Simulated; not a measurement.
CaO built on the CsCl prototype, relaxed with r2SCAN, was run under altered settings. All numbers are computed, without spin polarisation but where a row says otherwise.

```
CELL_PARAMETERS angstrom
2.90321 0.00000 0.00000
0.00000 2.90321 0.00000
0.00000 0.00000 2.90321
ATOMIC_POSITIONS crystal
Ca 0.00000 0.00000 0.00000
O 0.50000 0.50000 0.50000
```

The base run's other keys:
```yaml
kpoints:
  mp_grid: { grid: [4, 4, 4] }
hamiltonian:
  xc: hse06
scf:
  occupations: { method: fixed }
  n_extra_bands: 4
```

It takes 13 iterations with 461 plane waves at 420 eV and 10 k points, and leaves a mean stress of +0.51 GPa. The gap over this mesh is 4.472 eV. It ran on 4 threads of Arm Neoverse V1 (shared host).

Outcomes, with energy and stress as changes against the base:

| setting | outcome | ΔF (meV/atom) | Δ mean stress (GPa) | gap on the mesh (eV) | iterations | wall time |
| --- | --- | --- | --- | --- | --- | --- |
| PBE hybrid, exx coeff 0.15, omega 0.2078 1/Å | converged | – | +1.3 | 3.767 | 11 | 2.2 s |
| PBE hybrid, exx coeff 0.1, unscreened | converged | – | +1.9 | 3.722 | 11 | 2.1 s |
| hamiltonian.xc: lc_wpbe | converged | – | -0.3 | 10.087 | 16 | 3.3 s |
| scf.exx.q_mesh: [3, 3, 3] | refused | – | – | – | – | 0.3 s |
| scf.occupations: gaussian 1.5 | converged | -1.5 | 0.0 | 4.476 | 16 | 2.4 s |
| scf.convergence.dr2_threshold: 0.0 | refused | – | – | – | – | 0.01 s |

A dash marks a value that wasn't obtained or can't be compared. Stress is positive in compression. The base took 2.3 s.

- PBE hybrid, exx coeff 0.15, omega 0.2078 1/Å. That is 15 % exact exchange, screened with ω = 0.2078 1/Å, against HSE06's 25 % screened at 0.208 1/Å. The mean stress moves by +1.3 GPa and the gap on the mesh by -0.704 eV (to 3.767). Totals of different functionals aren't comparable.
- PBE hybrid, exx coeff 0.1, unscreened. That is 10 % exact exchange, at all ranges, against HSE06's 25 % screened at 0.208 1/Å. The mean stress moves by +1.9 GPa and the gap on the mesh by -0.749 eV (to 3.722). Totals of different functionals aren't comparable.
- hamiltonian.xc: lc_wpbe. The mean stress moves by -0.3 GPa and the gap on the mesh by +5.615 eV (to 10.087). It's another functional on the same cell, so totals aren't comparable.
- scf.exx.q_mesh: [3, 3, 3]. It is rejected at once. Error: invalid value for `scf.exx.q_mesh`: must divide elementwise kpoints.mp_grid.grid
- scf.occupations: gaussian 1.5. The free energy moves by -1.5 meV an atom, the mean stress by 0.0 GPa and the gap on the mesh by +0.004 eV (to 4.476). The term −TS is -12.6 meV an atom. The width begins to be felt.
- scf.convergence.dr2_threshold: 0.0. The program doesn't start. Error: invalid value for `scf.convergence.dr2_threshold`: must be finite and > 0; got 0 eV

The stress of a hybrid is loosely converged in these runs.

The meshes of the hybrids are coarse, so their gaps aren't converged to the digits shown.
